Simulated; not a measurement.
**CuCl2, one cell by several methods**

```
CELL_PARAMETERS angstrom
0.00000 3.09134 3.09134
3.09134 0.00000 3.09134
3.09134 3.09134 0.00000
ATOMIC_POSITIONS crystal
Cu 0.00000 0.00000 0.00000
Cl 0.25000 0.25000 0.25000
Cl 0.75000 0.75000 0.75000
```

Atom numbers follow the list: Cu1, Cl2, Cl3.

The structure comes from a relaxation in the same program, started in the fluorite type, and has space group Fm-3m. Whether it is a known phase or the ground state wasn't checked.

Levels of theory: DFT, PBE, PAW with the program's default frozen-core files, scalar-relativistic; DFT, PBE, all-electron LAPW, scalar-relativistic.

For PAW: a Γ-centred 11×11×11 k mesh, Fermi–Dirac smearing of 0.03 eV, cutoff 420 eV, no spin polarisation. LAPW targets a basis error of 0.5 meV/atom. The runs share mesh, smearing and spin set-up. Plane-wave (PAW) pressures include the program's estimate of the Pulay term.

Stress and pressure are positive in compression.

Levels count from the Fermi level.

PAW results:

```tsv
quantity	PAW
pressure (GPa)	-0.02
highest filled level at X (eV)	-0.135
lowest empty level at X (eV)	0.242
highest filled level at U (eV)	-0.774
lowest empty level at U (eV)	0.032
highest filled level at W (eV)	-0.320
lowest empty level at W (eV)	0.387
```

(1) What does LAPW (all electrons) give for the same quantities?

Answers

(1) 
```
                      quantity    LAPW
                pressure (GPa)   -0.02
highest filled level at X (eV)  -0.136
  lowest empty level at X (eV)   0.242
highest filled level at U (eV)  -0.774
  lowest empty level at U (eV)   0.032
highest filled level at W (eV)  -0.320
  lowest empty level at W (eV)   0.387
```

Of two timed runs behind this (inputs of 3 atoms), the shorter needed 22 s of wall time and the longer 34 s, on one thread of Intel Xeon Platinum 8488C (Sapphire Rapids). Launch command: `dft run input.yaml --threads 1 --pin off --max-ram 3072MiB --backend cpu --events-out ev --progress --plain --runs-dir out`. The hosts were shared with other jobs. The program was a development build.
